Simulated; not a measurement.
Os3N: from a trial structure to a relaxed crystal

Level of theory: DFT PBE, scalar-relativistic, plane waves, PAW. Cutoff 420 eV, Γ-centred k mesh, Gaussian smearing, no spin polarisation in the final step.

The start puts Os3N on the ReO3 structure type (Pm-3m, No. 221), with N in place of Re, Os in place of O, at a guessed volume.

```xyz
4
Lattice="3.9008 0.0000 0.0000 0.0000 3.9008 0.0000 0.0000 0.0000 3.9008" Properties=species:S:1:pos:R:3 pbc="T T T"
Os    1.9504    0.0000    0.0000
Os    0.0000    1.9504    0.0000
Os    0.0000    0.0000    1.9504
N     0.0000    0.0000    0.0000
```

Cell and atoms relax at zero pressure; the relaxation can't lower the symmetry of the start. After a coarse first stage the cell is made exact in the group found at 0.06 Å.

The zero of energy is the elements' standard structures at the same level (N₂ as a molecule); no fitted shifts are applied.

Task: Which crystal results?

Result: It keeps Pm-3m (No. 221). The result has the ReO3 structure. Conventional cell: a = 3.971 Å. Os has 2 N at 1.99 Å; N is coordinated by 6 Os at 1.99 Å.

```xyz
4
Lattice="3.9706 0.0000 0.0000 0.0000 3.9706 0.0000 0.0000 0.0000 3.9706" Properties=species:S:1:pos:R:3 pbc="T T T"
Os    1.9853    0.0000    0.0000
Os    0.0000    1.9853    0.0000
Os    0.0000    0.0000    1.9853
N     0.0000    0.0000    0.0000
```

Task: What are its volume, energy, density and gap?

Result: The volume per atom is 15.65 Å³. The density is 15.51 g/cm³, the energy over the elements is 1.37 eV/atom and the gap on the 12×12×12 mesh is 0 eV (a metal).

The final run used a 12×12×12 mesh on its 4-atom cell and 0.10 eV smearing. The k mesh leaves about 4 meV/atom of noise in metals. Spin–orbit coupling is left out. Symmetry constrained the relaxation, so the result can be a saddle point.

Cost: 3 runs of about 0.39 core-minutes in all, on Intel Xeon 6975P-C (Granite Rapids) (shared hosts).